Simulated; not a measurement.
# linear Na chain: how converged is the conductance?, part 3 of 4

Wanted: the settings that a converged conductance needs.

DFT PBE, plane waves, PAW; relaxation of a chain's period (the session's first sound run).

So far, conductance of the junction (G₀): step 3 (the open system, lattice sites 14, setting base run) 0.138; step 5 (10 atoms, lattice sites 10) 0.136; step 6 (22 atoms, lattice sites 22) 0.138. Also conductance of the lead as this run defines it (G₀): step 3 1.000.

**7. The open system, box width 5 Å**

Level of this step: DFT PBE, plane waves, PAW; transmission of a junction in a chain.

System of this step: linear Na chain, one atom replaced by H. The cell holds 14 atoms: 13 Na and 1 H. Its edges and angles: a = 5.000 Å, b = 5.000 Å, c = 44.745 Å, α = 90.0°, β = 90.0°, γ = 90.0°. The structure's axis is c.

From the base run, the box is changed in width: a narrow box couples the chain to its images, a wide one costs plane waves.

Contents of input.yaml:

```yaml
crystal:
  lattice:
    - [5.0, 0.0, 0.0]
    - [0.0, 5.0, 0.0]
    - [0.0, 0.0, 44.7445882862]
  atoms:
    - { symbol: Na, position: [0.5, 0.5, 0.0] }
    - { symbol: Na, position: [0.5, 0.5, 0.075307732] }
    - { symbol: Na, position: [0.5, 0.5, 0.150615463] }
    - { symbol: Na, position: [0.5, 0.5, 0.225923195] }
    - { symbol: Na, position: [0.5, 0.5, 0.301230927] }
    - { symbol: Na, position: [0.5, 0.5, 0.376538658] }
    - { symbol: Na, position: [0.5, 0.5, 0.45184639] }
    - { symbol: H, position: [0.5, 0.5, 0.5] }
    - { symbol: Na, position: [0.5, 0.5, 0.54815361] }
    - { symbol: Na, position: [0.5, 0.5, 0.623461342] }
    - { symbol: Na, position: [0.5, 0.5, 0.698769073] }
    - { symbol: Na, position: [0.5, 0.5, 0.774076805] }
    - { symbol: Na, position: [0.5, 0.5, 0.849384537] }
    - { symbol: Na, position: [0.5, 0.5, 0.924692268] }
kpoints:
  mp_grid: { grid: [1, 1, 3] }
scf:
  occupations: { method: fermi_dirac, width: 0.05 }
hamiltonian:
  xc: pbe
output:
  transmission:
    e_range: [-2, 2]
    de: 0.035
    kmesh: [1, 1]
    reduced_basis: true
    leads: [[13, 0]]
  write_potential: true
  write_density: true
  volumetric_format: npy
```

Run with:

```
> dft run input.yaml --threads 4 --pin off --max-ram 8192MiB --backend cpu --events-out ev --progress --plain --runs-dir out
```

Numbers of over 12 decimals in the logs are rounded to 6 here.

The program printed:

```text
[...]
Crystal: 14 atoms, lattice volume = 1118.615 Å³
Basis set: ecut = 420 eV, 21961 PW (Γ)
Bands: 73, of which v1, the nominal top of the filled ones, is band 59 counted from 1 (58 counted from 0)
Symmetry: 16 space group operations
[...]
k-points: 2 of 3
[...]
SCF iter   1: F=—  HF=-19344.910313 eV  |F-HF|=—  |Δ(HF+E_count)|=         —  Δρ=5.63e-3  dr2=5.60e1  ethr=1.77e-3  ⟨swp⟩=13.0  Hψ=828  notcnv=0  defer=5
[...]
SCF iter  11: F=-19343.075278 eV  HF=-19343.075278 eV  |F-HF|=9.46e-10  |Δ(HF+E_count)|=   2.21e-9  Δρ=3.34e-7  dr2=1.80e-9  ethr=8.47e-11  ⟨swp⟩=2.0  Hψ=272  notcnv=0
SCF 1 converged in 11 iterations: F = -19343.075278 eV  dr2 = 1.80e-9
[...]
transmission: 56 of 336 steps passed
transmission: 112 of 336 steps passed
[...]
transmission: 336 of 336 steps passed
SCF converged after 11 iterations
Free energy (F): -19343.075278 eV
[...]
Internal energy: -19343.012300 eV  (E = F + TS)
E sigma→0 (E₀):  -19343.043789 eV
Entropy (-TS):   -0.062978 eV (-4.498 meV/atom)
Fermi energy:    -1.822232 eV
[...]
--- Band table (eV) ---
  k-point 0: bands = [... 55 lower, -2.4673, -2.3521, -2.1265, -1.9747, -1.6654, -1.4444, -1.0216, -0.7359, ... 10 higher]
  k-point 1: bands = [... 55 lower, -2.4829, -2.3262, -2.1669, -1.9213, -1.7248, -1.3847, -1.0843, -0.6698, ... 10 higher]
--- Transmission ---
  basis      : 221 plane waves across, 56 finite elements along
  points     : 1, standing for a mesh of 1 x 1
  unconverged: the k-mesh may be too coarse, since an axis without vacuum has one point: set a kmesh with more there, and mesh_tolerance
[...]
filled         : 18.7 meV over the level at which it is neutral
    channels       : 1.000000e0 a spin
[...]
junction   : crystal 0 to crystal 0, 1.68 to 43.06 Å
    transmission   : 2.661095e-1 a spin
[...]
conductance    : 8.0619e13 S/m² at 300 K (8.0472e13 on every other energy)
[...]
resistance     : 9.1775e-3 Ω µm² beyond half of each lead's own
```

The job ended after 3.3 s (4 threads of AMD EPYC 9R45, shared host; peak memory 1.2 GiB; 12 s of CPU time).

The run finished; it serves as a test, and its numbers are not taken as the result.

Side by side:

```csv
quantity,this run,sound run,difference
energy at zero smearing (eV),-19343.04,-19333.06,-9.99
"transmission at the energy nearest the Fermi level, one spin",0.26611,0.13988,0.126
step of the lead's Hamiltonian (meV),60.7,77.7,-17
conductance of the lead as this run defines it (G₀),0.99999,0.99997,1.6e-5
conductance of the junction (G₀),0.26013,0.13776,0.122
```

One result that differs is the transmission at the energy nearest the Fermi level, one spin, 0.266 against 0.140.

**8. Transmission, box width 6 Å**

From the base run, the box is changed in width: a narrow box couples the chain to its images, a wide one costs plane waves.

The cell differs from the one that the last finished run ended in (a 5.000 → 6.000 Å, b 5.000 → 6.000 Å).

Edit input.yaml of step 7 so:

```diff
@@ -2,4 +2,4 @@
   lattice:
-    - [5.0, 0.0, 0.0]
-    - [0.0, 5.0, 0.0]
+    - [6.0, 0.0, 0.0]
+    - [0.0, 6.0, 0.0]
     - [0.0, 0.0, 44.7445882862]
```

The program printed:

```text
[...]
Crystal: 14 atoms, lattice volume = 1610.805 Å³
Basis set: ecut = 420 eV, 31361 PW (Γ)
Bands: 73, of which v1, the nominal top of the filled ones, is band 59 counted from 1 (58 counted from 0)
Symmetry: 16 space group operations
[...]
k-points: 2 of 3
[...]
basis      : 317 plane waves across, 56 finite elements along
  points     : 1, standing for a mesh of 1 x 1
[...]
filled         : 17.1 meV over the level at which it is neutral
    channels       : 1.000000e0 a spin
[...]
junction   : crystal 0 to crystal 0, 1.68 to 43.06 Å
    transmission   : 1.722086e-1 a spin
[...]
conductance    : 3.6363e13 S/m² at 300 K (3.6306e13 on every other energy)
[...]
resistance     : 2.2854e-2 Ω µm² beyond half of each lead's own
[key lines of the parts left out:]
SCF converged after 9 iterations
Free energy (F): -19337.123933 eV
Fermi energy:    -2.045683 eV
```

Elapsed: 5 s, on 4 threads; peak memory 1.7 GiB.

Transmission, one spin against energy, zero at the Fermi level:

```csv
energy (eV),"transmission, one spin"
-2.000,0
-1.790,0
-1.615,0
-1.405,0
-1.195,0
-0.985,0
-0.810,0.00723
-0.600,0.0654
-0.390,0.106
-0.215,0.144
-0.075,0.176
-0.005,0.172
0.205,0.121
0.415,0.0988
0.590,0.0970
0.800,0.0943
1.010,0.0874
1.185,0.0812
1.395,0.0718
1.605,0.0573
1.815,0.0391
```

The conductance is 0.169 G₀, with 1 channel a spin open in the lead. The conductance lies +22.6 % from that of the first transmission run. The cell's energy moves by -4.04 eV against the base run, a measure of how much the chain feels its images. The lead's Hamiltonian steps by 70.4 meV, which the program calls too much for a lead. The largest term of the program's error estimate is 13 %.

**9. The open system, box width 10 Å**

From the base run, the box is changed in width: a narrow box couples the chain to its images, a wide one costs plane waves.

The cell differs from that of the last finished run only in the vacuum's length (a 6.000 → 10.000 Å, b 6.000 → 10.000 Å).

Edit input.yaml of step 8 so:

```diff
@@ -2,4 +2,4 @@
   lattice:
-    - [6.0, 0.0, 0.0]
-    - [0.0, 6.0, 0.0]
+    - [10.0, 0.0, 0.0]
+    - [0.0, 10.0, 0.0]
     - [0.0, 0.0, 44.7445882862]
```

The program printed:

```text
[...]
Crystal: 14 atoms, lattice volume = 4474.459 Å³
Basis set: ecut = 420 eV, 87601 PW (Γ)
Bands: 73, of which v1, the nominal top of the filled ones, is band 59 counted from 1 (58 counted from 0)
Symmetry: 16 space group operations
[...]
k-points: 2 of 3
[...]
basis      : 877 plane waves across, 56 finite elements along
  points     : 1, standing for a mesh of 1 x 1
[...]
filled         : 15.6 meV over the level at which it is neutral
    channels       : 1.000000e0 a spin
[...]
junction   : crystal 0 to crystal 0, 1.68 to 43.06 Å
    transmission   : 1.480819e-1 a spin
[...]
conductance    : 1.1301e13 S/m² at 300 K (1.1287e13 on every other energy)
[...]
resistance     : 7.5583e-2 Ω µm² beyond half of each lead's own
[key lines of the parts left out:]
SCF converged after 9 iterations
Free energy (F): -19331.683227 eV
Fermi energy:    -2.438477 eV
```

Run time: 40 s. Hardware: 4 threads; peak memory 3.9 GiB; 77 s of CPU time.

The conductance is 0.146 G₀, with 1 channel a spin open in the lead. The conductance lies +5.9 % from that of the first transmission run. The cell's energy moves by +1.40 eV against the base run, a measure of how much the chain feels its images. The lead's Hamiltonian steps by 77.5 meV, which the program calls too much for a lead. The largest term of the program's error estimate is 11 %.

**10. Transmission, 14 atoms, cutoff 250 eV**

From the base run, the cutoff is changed: it sets the number of plane waves, and with it time and memory. Against the base run, the cutoff is 250 eV against 420.

Edit input.yaml of step 9 so:

```diff
@@ -2,4 +2,4 @@
   lattice:
-    - [10.0, 0.0, 0.0]
-    - [0.0, 10.0, 0.0]
+    - [7.5, 0.0, 0.0]
+    - [0.0, 7.5, 0.0]
     - [0.0, 0.0, 44.7445882862]
@@ -36 +36,3 @@
   volumetric_format: npy
+basis:
+  ecutwfc: "250 eV"
```

The program printed:

```text
Warning: basis.ecutwfc = 250 eV is below the records' recommended 420 eV, and the density's cutoff is lower with it unless basis.ecutrho_ratio is high enough to keep the records' density cutoff: compare with a run at a higher cutoff
[...]
Crystal: 14 atoms, lattice volume = 2516.883 Å³
Basis set: ecut = 250 eV, 22711 PW (Γ)
Bands: 73, of which v1, the nominal top of the filled ones, is band 59 counted from 1 (58 counted from 0)
Symmetry: 16 space group operations
[...]
k-points: 2 of 3
[...]
SCF iter   1: F=—  HF=-19327.859445 eV  |F-HF|=—  |Δ(HF+E_count)|=         —  Δρ=5.13e-3  dr2=2.00e0  ethr=1.77e-3  ⟨swp⟩=10.0  Hψ=675  notcnv=0  defer=2
[...]
SCF iter   9: F=-19327.611900 eV  HF=-19327.611900 eV  |F-HF|=3.03e-8  |Δ(HF+E_count)|=   2.93e-7  Δρ=5.49e-7  dr2=5.92e-8  ethr=8.47e-11  ⟨swp⟩=71.0  Hψ=923  notcnv=0
SCF 1 converged in 9 iterations: F = -19327.611900 eV  dr2 = 5.92e-8
[...]
transmission: 44 of 264 steps passed
transmission: 88 of 264 steps passed
[...]
transmission: 264 of 264 steps passed
[...]
SCF converged after 9 iterations
Free energy (F): -19327.611900 eV
[...]
Internal energy: -19327.553295 eV  (E = F + TS)
E sigma→0 (E₀):  -19327.582597 eV
Entropy (-TS):   -0.058605 eV (-4.186 meV/atom)
Fermi energy:    -2.218773 eV
[...]
--- Band table (eV) ---
  k-point 0: bands = [... 55 lower, -2.8693, -2.7506, -2.5352, -2.3672, -2.0671, -1.8281, -1.4289, -1.1348, ... 10 higher]
  k-point 1: bands = [... 55 lower, -2.8823, -2.7295, -2.5665, -2.3269, -2.1122, -1.7808, -1.4789, -1.0849, ... 10 higher]
--- Transmission ---
  basis      : 293 plane waves across, 44 finite elements along
  points     : 1, standing for a mesh of 1 x 1
[...]
filled         : 16.6 meV over the level at which it is neutral
    channels       : 1.000000e0 a spin
[...]
junction   : crystal 0 to crystal 0, 1.68 to 43.06 Å
    transmission   : 1.365387e-1 a spin
[...]
conductance    : 1.8525e13 S/m² at 300 K (1.8502e13 on every other energy)
[...]
resistance     : 4.6721e-2 Ω µm² beyond half of each lead's own
```

Run time: 5.5 s. Hardware: 4 threads; peak memory 1.3 GiB.

The run finished; it serves as a test, and its numbers are not taken as the result.

The two runs compared:

```csv
quantity,this run,sound run,difference
energy at zero smearing (eV),-19327.58,-19333.06,5.48
"transmission at the energy nearest the Fermi level, one spin",0.13654,0.13988,-0.00335
step of the lead's Hamiltonian (meV),78.6,77.7,0.900
conductance of the junction (G₀),0.13449,0.13776,-0.00327
```

**11. The open system, 14 atoms, cutoff 330 eV**

From the base run, the cutoff is changed: it sets the number of plane waves, and with it time and memory. Against the base run, the cutoff is 330 eV against 420.

Edit input.yaml of step 10 so:

```diff
@@ -37,2 +37,2 @@
 basis:
-  ecutwfc: "250 eV"
+  ecutwfc: "330 eV"
```

The program printed:

```text
[...]
Crystal: 14 atoms, lattice volume = 2516.883 Å³
Basis set: ecut = 330 eV, 34197 PW (Γ)
Bands: 73, of which v1, the nominal top of the filled ones, is band 59 counted from 1 (58 counted from 0)
Symmetry: 16 space group operations
[...]
k-points: 2 of 3
[...]
basis      : 385 plane waves across, 50 finite elements along
  points     : 1, standing for a mesh of 1 x 1
[...]
filled         : 15.6 meV over the level at which it is neutral
    channels       : 1.000000e0 a spin
[...]
junction   : crystal 0 to crystal 0, 1.68 to 43.06 Å
    transmission   : 1.393320e-1 a spin
[...]
conductance    : 1.8901e13 S/m² at 300 K (1.8877e13 on every other energy)
[...]
resistance     : 4.5648e-2 Ω µm² beyond half of each lead's own
[key lines of the parts left out:]
SCF converged after 9 iterations
Free energy (F): -19332.952899 eV
Fermi energy:    -2.213244 eV
```

Wall time 8 s (4 threads); peak memory 1.7 GiB.

The conductance is 0.137 G₀, with 1 channel a spin open in the lead. The conductance lies -0.4 % from that of the first transmission run. The lead's Hamiltonian steps by 77.7 meV, which the program calls too much for a lead. The largest term of the program's error estimate is 12 %.

**12. The open system, 14 atoms, cutoff 550 eV**

From the base run, the cutoff is changed: it sets the number of plane waves, and with it time and memory. Against the base run, the cutoff is 550 eV against 420.

Edit input.yaml of step 11 so:

```diff
@@ -37,2 +37,2 @@
 basis:
-  ecutwfc: "330 eV"
+  ecutwfc: "550 eV"
```

The program printed:

```text
[...]
Crystal: 14 atoms, lattice volume = 2516.883 Å³
Basis set: ecut = 550 eV, 73787 PW (Γ)
Bands: 73, of which v1, the nominal top of the filled ones, is band 59 counted from 1 (58 counted from 0)
Symmetry: 16 space group operations
[...]
k-points: 2 of 3
[...]
basis      : 657 plane waves across, 64 finite elements along
  points     : 1, standing for a mesh of 1 x 1
[...]
filled         : 15.3 meV over the level at which it is neutral
    channels       : 1.000000e0 a spin
[...]
junction   : crystal 0 to crystal 0, 1.68 to 43.06 Å
    transmission   : 1.399016e-1 a spin
[...]
conductance    : 1.8978e13 S/m² at 300 K (1.8954e13 on every other energy)
[...]
resistance     : 4.5434e-2 Ω µm² beyond half of each lead's own
[key lines of the parts left out:]
SCF converged after 9 iterations
Free energy (F): -19333.098384 eV
Fermi energy:    -2.213473 eV
```

Elapsed: 13 s, on 4 threads; peak memory 3.3 GiB; 46 s of CPU time.

The transmission, one spin by energy, zero at the Fermi level:

energy (eV), transmission, one spin and a bar:
```
    -2.00      0.000 
    -1.90      0.000 
    -1.79      0.000 
    -1.69      0.000 
    -1.58      0.000 
    -1.48      0.000 
    -1.37      0.000 
    -1.23      0.000 
    -1.12      0.000 
    -1.02      0.000 
    -0.92      0.000 
    -0.81      0.008 ##
    -0.70      0.036 ########
    -0.60      0.059 #############
    -0.49      0.083 #################
    -0.39      0.092 ###################
    -0.28      0.106 ######################
    -0.18      0.128 ###########################
    -0.07      0.143 ##############################
    -0.01      0.140 #############################
     0.07      0.130 ###########################
     0.17      0.111 #######################
     0.28      0.098 #####################
     0.38      0.092 ###################
     0.48      0.090 ###################
     0.59      0.090 ###################
     0.69      0.089 ###################
     0.80      0.087 ##################
     0.91      0.084 ##################
     1.01      0.080 #################
     1.11      0.075 ################
     1.22      0.070 ###############
     1.36      0.062 #############
     1.47      0.055 ###########
     1.57      0.046 ##########
     1.68      0.037 ########
     1.78      0.027 ######
     1.89      0.017 ####
     1.99      0.008 ##
```

The conductance is 0.138 G₀, with 1 channel a spin open in the lead. The conductance lies +0.0 % from that of the first transmission run. The lead's Hamiltonian steps by 77.7 meV, which the program calls too much for a lead. The largest term of the program's error estimate is 12 %.

**13. Transmission between the leads, smearing width 0.2 eV**

From the base run, the smearing is changed: with few k-points along the long cell it bears on where the Fermi level falls and on how levels near it are filled.

Edit input.yaml of step 12 so:

```diff
@@ -23,3 +23,3 @@
 scf:
-  occupations: { method: fermi_dirac, width: 0.05 }
+  occupations: { method: fermi_dirac, width: 0.2 }
 hamiltonian:
@@ -36,3 +36 @@
   volumetric_format: npy
-basis:
-  ecutwfc: "550 eV"
```

The program printed:

```text
band count auto-derived: 82 (N_el = 118.0; filled up to band 59; 73 by the electrons, moments and atoms)
[...]
Crystal: 14 atoms, lattice volume = 2516.883 Å³
Basis set: ecut = 420 eV, 49245 PW (Γ)
Bands: 82, of which v1, the nominal top of the filled ones, is band 59 counted from 1 (58 counted from 0)
Symmetry: 16 space group operations
[...]
k-points: 2 of 3
[...]
SCF iter   1: F=—  HF=-19333.701532 eV  |F-HF|=—  |Δ(HF+E_count)|=         —  Δρ=1.78e-3  dr2=1.95e0  ethr=1.77e-3  ⟨swp⟩=25.5  Hψ=1198  notcnv=0
[...]
SCF iter   8: F=-19333.591003 eV  HF=-19333.591003 eV  |F-HF|=3.26e-9  |Δ(HF+E_count)|=   7.95e-7  Δρ=5.11e-7  dr2=2.19e-8  ethr=8.47e-11  ⟨swp⟩=67.5  Hψ=1137  notcnv=0
SCF 1 converged in 8 iterations: F = -19333.591003 eV  dr2 = 2.19e-8
[...]
transmission: 56 of 336 steps passed
transmission: 112 of 336 steps passed
[...]
transmission: 336 of 336 steps passed
[...]
SCF converged after 8 iterations
Free energy (F): -19333.591003 eV
[...]
Internal energy: -19332.502744 eV  (E = F + TS)
E sigma→0 (E₀):  -19333.046873 eV
Entropy (-TS):   -1.088259 eV (-77.733 meV/atom)
Fermi energy:    -2.178037 eV
[...]
--- Band table (eV) ---
  k-point 0: bands = [... 55 lower, -2.8704, -2.7528, -2.5387, -2.3687, -2.0602, -1.8250, -1.4266, -1.1315, ... 19 higher]
  k-point 1: bands = [... 55 lower, -2.8838, -2.7315, -2.5695, -2.3306, -2.1040, -1.7779, -1.4762, -1.0818, ... 19 higher]
--- Transmission ---
  basis      : 497 plane waves across, 56 finite elements along
  points     : 1, standing for a mesh of 1 x 1
[...]
filled         : 43.3 meV over the level at which it is neutral
    channels       : 1.000000e0 a spin
[...]
junction   : crystal 0 to crystal 0, 1.68 to 43.06 Å
    transmission   : 1.121268e-1 a spin
[...]
conductance    : 1.5388e13 S/m² at 300 K (1.5383e13 on every other energy)
[...]
resistance     : 5.7726e-2 Ω µm² beyond half of each lead's own
```

Run time: 10 s. Hardware: 4 threads; peak memory 2.4 GiB; 36 s of CPU time.

The run finished; it serves as a test, and its numbers are not taken as the result.

The two runs compared:

```csv
quantity,this run,sound run,difference
energy at zero smearing (eV),-19333.05,-19333.06,0.0110
"transmission at the energy nearest the Fermi level, one spin",0.11213,0.13988,-0.0278
step of the lead's Hamiltonian (meV),0.9,77.7,-76.8
conductance of the junction (G₀),0.11171,0.13776,-0.0260
```

The two runs differ clearly in the step of the lead's Hamiltonian: 0.9 meV against 77.7 meV.

[end of part 3 of 4]

[Logs are printed without paths, hosts, clocks, repeated set-up lines and the standing remarks that a program may print on its own settings, such as how far it seeks lower states.]

[Hosts, paths, dates, database ids (printed as entryN), source tags and the programs' standing remarks are cut or masked in the printed files.]
